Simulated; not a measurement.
**AlGaO3: stable or not**

The cell was found from a structure generator's guess, not taken from experiment.

Level of theory: DFT PBE, scalar-relativistic, plane waves, PAW. Settings of the last relaxation (10-atom cell): 420 eV, 6×6×6 k points, Gaussian smearing of 0.02 eV, no spin polarisation.

```
CELL_PARAMETERS angstrom
2.46451 1.42289 4.46665
-2.46451 1.42289 4.46665
0.00000 -2.84577 4.46665
ATOMIC_POSITIONS crystal
Al 0.65115 0.65115 0.65115
Al 0.34885 0.34885 0.34885
Ga 0.85938 0.85938 0.85938
Ga 0.14062 0.14062 0.14062
O 0.05715 0.44763 0.73606
O 0.73606 0.05715 0.44763
O 0.44763 0.73606 0.05715
O 0.94285 0.55237 0.26394
O 0.26394 0.94285 0.55237
O 0.55237 0.26394 0.94285
```

Energies over the elements count from the elements' standard structures at the same level (O₂ as a molecule), with no fitted energy shifts.

Q: These tests were run: energy against the elements; random kick, then relaxation without symmetry; phonons on a 2×2×2 q mesh. What do they show?

A:

```json
{"test": "energy against the elements", "result": "−2.381 eV/atom"}
{"test": "random kick, then relaxation without symmetry", "result": "returns"}
{"test": "phonons on a 2×2×2 q mesh", "result": "no imaginary mode on the mesh"}
```

It fails none of these tests. Other phases of the system weren't compared here, so this isn't yet thermodynamic stability.

The kick test ran on a coarse mesh. The run for the phonons used a 6×6×6 k mesh.

Wall times, where recorded: PBE single point (10 atoms), 10 s; PBE cell relaxation (2 runs, 10 atoms), 32 s to 2 min each; PBE phonon run, 42 min. They ran on one thread of Intel Xeon Platinum 8259CL (Skylake/Cascade Lake). Launch command: `dft run input.yaml --threads 1 --pin off --max-ram 2560MiB --backend cpu --events-out ev --progress --plain --runs-dir out`. This isn't a like-for-like benchmark. The hosts were shared with other jobs. The program was a development build.
